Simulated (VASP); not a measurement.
Runs of VASP 6.6.1 on FeP. It takes space group R-3m (No. 166, trigonal). The conventional cell has a = 2.701 Å, b = 2.701 Å, c = 10.352 Å, α = 90.00°, β = 90.00°, γ = 120.00°. Fe (site symmetry -3m) is surrounded by 6 P at 2.33 Å. P (site symmetry -3m) is surrounded by 6 Fe at 2.33 Å. The cell was built by a generator and needn't be a form met in nature.

```tsv
cell	target pressure	other keys	gap on the mesh (eV)	pressure (GPa)	moment (μB)	relaxed volume (Å³/atom)
relaxed to 5 GPa	5 GPa	-	none	5.0	(a)	-
relaxed	-	ENCUT = 600	none	0.0	0.20	10.92
relaxed	-	-	none	0.0	0.20	10.92
relaxed to 2 GPa	2 GPa	-	none	2.0	0.16	-
```

Alike in all rows: task relaxation of cell and atoms; level PBE; potentials or basis VASP PAW PBE potentials, release 64 (Fe, P); spin collinear, ferromagnetic start; k mesh 9 × 9 × 9; cutoff (eV) 600; smearing fermi-dirac 0.05 eV.

Task: Estimate the missing entries.

Result: (a) 0.13.

Caveats: the cell is relaxed towards a set pressure, so the enthalpy falls and the energy may rise (some runs).

A gap of «none» marks a metal or a gap under the smearing width.

Run times: 4 timed runs behind this (PBE cell relaxation; inputs of 2 atoms) took 4.1 to 10 min of wall time each, on one MPI rank of Intel Xeon Platinum 8175M (Skylake/Cascade Lake). Launch command: `mpirun -np 1 vasp_std > vasp.out`. The hosts were shared with other jobs.
